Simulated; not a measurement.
Input

```yaml
crystal:
  lattice:
    - [2.7178187332, 0.0, 0.0]
    - [-1.3589093666, 2.3537000658, 0.0]
    - [0.0, 0.0, 4.5623848045]
  atoms:
    - { symbol: Pd, position: [0.3333333333, 0.6666666667, 0.25], spin: -0.359 }
    - { symbol: Pd, position: [0.6666666667, 0.3333333333, 0.75], spin: -0.359 }
hamiltonian:
  xc: rpbe
  pseudopotentials:
    kind: paw
    paw:
      Pd: "pseudopotentials/Pd.paw"
basis:
  ecutwfc: 420
  fft_grid_basis: typed
kpoints:
  mp_grid: { grid: [15, 15, 8], shift: [0, 0, 0] }
magnetization:
  spin_polarized: true
scf:
  occupations: { method: fermi_dirac, width: 0.05 }
  lower_state_search: "off"
output:
  stress: true
```

and its output:

```
Engine: dft, x86_64-unknown-linux-gnu
Pseudopotentials: kind: paw
Pseudopotential: Pd, paw, valence charge 18, recommended cutoff 420 eV (normal) 
Functional definition: RPBE
  parameter kappa = 0.804
  parameter beta = 0.06672455060314922
  exchange = rpbe_x(kappa = kappa, mu = beta*pi^2/3)
  correlation = pbe_c(beta = beta)
Crystal: 2 atoms, lattice volume = 29.185 Å³
Basis set: ecut = 420 eV, 573 PW (Γ)
Bands: 23, of which v1, the nominal top of the filled ones, is band 18 counted from 1 (17 counted from 0)
Symmetry: 24 space group operations
Space group: P63/mmc (ITA 194), of the structure as read, at distance tolerance 3.1e-5 Å
Magnetic group: BNS 194.263 (UNI 1493), of the structure as read, at distance tolerance 3.1e-5 Å
k-points: 135 of 1800
Non-local potential: Pd, projectors of the file, l = 0: 2, l = 1: 2, l = 2: 2, l = 3: 1
PAW form: soft (Blöchl's): semilocal exchange-correlation on the pseudo side does not see the compensation charge
PAW frozen core: Pd, regenerated for the run's functional, and the local potential with it (the file was generated under x = pbe(κ = 0.804, μ = 0.2195149727645171), c = pbe(β = 0.06672455060314922))
PAW one-centre angular grid: Pd, 590 points (default); XC on 64 Gauss nodes
Initial density: superposition of atomic densities (chi_scale 0.1, normalization cell)
Starting moments: Σ|m| = 0.718 μB on 2 of 2 sites
Initial wavefunctions: pseudopotential atomic-orbital guess
Functional: x = rpbe, c = pbe(β = 0.06672455060314922)
SCF iter   1: F=—  HF=-13962.510459 eV  |F-HF|=—  |Δ(HF+E_count)|=         —  Δρ=7.65e-2 (↑6.77e-2 ↓7.65e-2)  dr2=5.99e0  dr2_m=1.39e-2  M=-0.532 μB ∫|m|=0.539 μB  β_m=0.30  ethr=3.10e-3  ⟨swp⟩=5.2  Hψ=26815  notcnv=0
spin=Collinear: Kerker preconditioning applied to the charge; magnetization (m = ρ↑ − ρ↓) channel mixes plain (no charge-response kernel on spin).
SCF iter   2: F=—  HF=-13961.503797 eV  |F-HF|=—  |Δ(HF+E_count)|=    1.01e0  Δρ=4.53e-2 (↑4.12e-2 ↓4.53e-2)  dr2=2.15e0  dr2_m=6.01e-3  M=-0.535 μB ∫|m|=0.548 μB  β_m=0.30  ethr=3.10e-3  ⟨swp⟩=2.7  Hψ=12504  notcnv=0  defer=96
SCF iter   3: F=—  HF=-13960.984330 eV  |F-HF|=—  |Δ(HF+E_count)|=   5.19e-1  Δρ=1.60e-2 (↑1.60e-2 ↓1.28e-2)  dr2=9.18e-2  dr2_m=2.26e-3  M=-0.545 μB ∫|m|=0.564 μB  β_m=0.30  ethr=3.10e-3  ⟨swp⟩=2.2  Hψ=10048  notcnv=0  defer=96
SCF iter   4: F=—  HF=-13960.997038 eV  |F-HF|=—  |Δ(HF+E_count)|=   1.27e-2  Δρ=3.43e-3 (↑3.43e-3 ↓3.36e-3)  dr2=5.66e-3  dr2_m=1.31e-3  M=-0.539 μB ∫|m|=0.562 μB  β_m=0.30  ethr=2.55e-4  ⟨swp⟩=2.0  Hψ=13870  notcnv=0  defer=118
SCF iter   5: F=—  HF=-13960.999165 eV  |F-HF|=—  |Δ(HF+E_count)|=   2.13e-3  Δρ=2.62e-3 (↑2.04e-3 ↓2.62e-3)  dr2=1.14e-3  dr2_m=7.22e-4  M=-0.536 μB ∫|m|=0.562 μB  β_m=0.30  ethr=1.57e-5  ⟨swp⟩=2.1  Hψ=8671  notcnv=0  defer=118
SCF iter   6: F=—  HF=-13961.000092 eV  |F-HF|=—  |Δ(HF+E_count)|=   9.27e-4  Δρ=1.32e-3 (↑1.32e-3 ↓1.25e-3)  dr2=6.45e-5  dr2_m=4.09e-4  M=-0.533 μB ∫|m|=0.561 μB  β_m=0.30  ethr=3.17e-6  ⟨swp⟩=2.0  Hψ=10159  notcnv=0  defer=118
SCF iter   7: F=—  HF=-13961.000205 eV  |F-HF|=—  |Δ(HF+E_count)|=   1.13e-4  Δρ=1.00e-3 (↑1.00e-3 ↓9.33e-4)  dr2=2.96e-5  dr2_m=2.31e-4  M=-0.531 μB ∫|m|=0.561 μB  β_m=0.30  ethr=1.79e-7  ⟨swp⟩=1.9  Hψ=8426  notcnv=0  defer=118
Mixer restart at iter 7: flushing history
spin-set hold released at iteration 7 (site moments contracting): the magnetisation degrees of freedom join the quasi-Newton model from the next iteration; the mixer history was flushed
SCF iter   8: F=—  HF=-13961.000274 eV  |F-HF|=—  |Δ(HF+E_count)|=   6.95e-5  Δρ=7.45e-4 (↑7.45e-4 ↓7.23e-4)  dr2=2.15e-5  dr2_m=1.32e-4  M=-0.530 μB ∫|m|=0.561 μB  β_m=0.65  ethr=8.22e-8  ⟨swp⟩=2.0  Hψ=8569  notcnv=0  defer=118
SCF iter   9: F=—  HF=-13961.000376 eV  |F-HF|=—  |Δ(HF+E_count)|=   1.01e-4  Δρ=8.42e-5 (↑8.42e-5 ↓5.16e-5)  dr2=1.86e-6  dr2_m=7.05e-7  M=-0.525 μB ∫|m|=0.559 μB  β_m=0.71  ethr=5.98e-8  ⟨swp⟩=2.0  Hψ=10963  notcnv=0  defer=118
SCF iter  10: F=—  HF=-13961.000377 eV  |F-HF|=—  |Δ(HF+E_count)|=   8.47e-7  Δρ=3.21e-5 (↑3.21e-5 ↓2.35e-5)  dr2=4.02e-7  dr2_m=9.22e-8  M=-0.524 μB ∫|m|=0.559 μB  β_m=0.86  ethr=5.17e-9  ⟨swp⟩=2.3  Hψ=9530  notcnv=0  defer=118
iter 11 did not close the SCF: its close was put off for a magnetic moment that had not settled (scf_convergence_deferred on its scf_iter line)
SCF iter  11: F=-13961.000377 eV  HF=-13961.000377 eV  |F-HF|=4.87e-9  |Δ(HF+E_count)|=   9.14e-8  Δρ=9.18e-6 (↑7.46e-6 ↓9.18e-6)  dr2=2.15e-8  dr2_m=1.41e-8  M=-0.524 μB ∫|m|=0.559 μB  β_m=0.93  ethr=2.78e-10  ⟨swp⟩=3.5  Hψ=17398  notcnv=0
iter 12 did not close the SCF: its close was put off for a magnetic moment that had not settled (scf_convergence_deferred on its scf_iter line)
SCF iter  12: F=-13961.000377 eV  HF=-13961.000377 eV  |F-HF|=3.57e-9  |Δ(HF+E_count)|=   1.62e-8  Δρ=6.21e-6 (↑6.05e-6 ↓6.21e-6)  dr2=2.58e-10  dr2_m=9.95e-9  M=-0.524 μB ∫|m|=0.558 μB  β_m=0.96  ethr=5.96e-11  ⟨swp⟩=1.5  Hψ=16273  notcnv=0
iter 13 did not close the SCF: its close was put off for a magnetic moment that had not settled (scf_convergence_deferred on its scf_iter line)
SCF iter  13: F=-13961.000377 eV  HF=-13961.000377 eV  |F-HF|=1.50e-9  |Δ(HF+E_count)|=   1.17e-8  Δρ=4.74e-6 (↑4.74e-6 ↓4.37e-6)  dr2=6.37e-10  dr2_m=5.37e-9  M=-0.523 μB ∫|m|=0.558 μB  β_m=0.98  ethr=1.00e-12  ⟨swp⟩=1.0  Hψ=18624  notcnv=0
iter 14 did not close the SCF: its close was put off for a magnetic moment that had not settled (scf_convergence_deferred on its scf_iter line)
SCF iter  14: F=-13961.000377 eV  HF=-13961.000377 eV  |F-HF|=1.82e-12  |Δ(HF+E_count)|=   1.09e-8  Δρ=1.74e-6 (↑1.02e-6 ↓1.74e-6)  dr2=3.75e-10  dr2_m=3.92e-10  M=-0.523 μB ∫|m|=0.558 μB  β_m=0.99  ethr=1.00e-12  ⟨swp⟩=1.0  Hψ=19631  notcnv=0
SCF iter  15: F=-13961.000377 eV  HF=-13961.000377 eV  |F-HF|=1.82e-11  |Δ(HF+E_count)|=   1.00e-9  Δρ=2.69e-7 (↑2.69e-7 ↓1.47e-7)  dr2=3.77e-11  dr2_m=2.49e-12  M=-0.523 μB ∫|m|=0.557 μB  ethr=1.00e-12  ⟨swp⟩=1.0  Hψ=18050  notcnv=0
SCF 1 converged in 15 iterations: F = -13961.000377 eV  dr2 = 3.77e-11
SCF converged after 15 iterations
Magnetization: -0.5226 μB (17.7387 up, 18.2613 down)
Absolute magnetization: 0.5573 μB (∫|ρ↑−ρ↓|, with the PAW one-centre terms)
Spin contamination: 0.0013 ħ² per cell (⟨S²⟩ above its minimum at these occupations)
Per-site moments (μB) at R_I (Å): [(-0.26878592390684963, 1.1211002274372737), (-0.26878592390684963, 1.1211002274372737)]
Free energy (F): -13961.000377 eV
Harris-Foulkes:  -13961.000377 eV  (|F-HF|=1.82e-11)
Internal energy: -13960.965327 eV  (E = F + TS)
E sigma→0 (E₀):  -13960.982852 eV
Entropy (-TS):   -0.035050 eV (-17.525 meV/atom)
Fermi energy:    20.223728 eV
--- Per-component energies (eV) ---
  E_band       = -259.429628
  E_kinetic    = 1029.406402
  E_local      = -3470.443605  (includes V_loc(G=0)·N_el)
  E_nonlocal   = 432.702991
  E_hartree    = 1415.587630
  E_xc         = -338.526407
  E_vxc        = -424.227690  (∫ρ·V_xc dr)
  E_paw        = -7515.913702  (= ΣΔE_a)
  E_vpaw       = -658.043026  (= ΣTr[D̂ρ^β])
  E_aug_tail   = 0.000453  (compensation charges beyond the density's cutoff)
  E_ewald      = -5513.561405
  E_core_change = -0.217683  (= ΣΔE_core)
  E_smearing   = -0.035050  (= −TS)
  E_closure    = 0.000000  (closes the sum)
  Σ components = -13961.000377   (vs F -13961.000377, Δ=0.00e0)
--- Stress (GPa, compression-positive) ---
       15.867469      -0.000000       0.000000
       -0.000000      15.867469       0.000000
        0.000000       0.000000      14.277280
  P = ⅓ Tr σ = 15.3374 GPa (153.374 kbar)
```

The RPBE equation of state behind this (2 atoms in its input) needed 7 s (wall time) on 2 threads of AMD EPYC 7R43 (Zen 3). The host was shared with other jobs. The program was a development build.
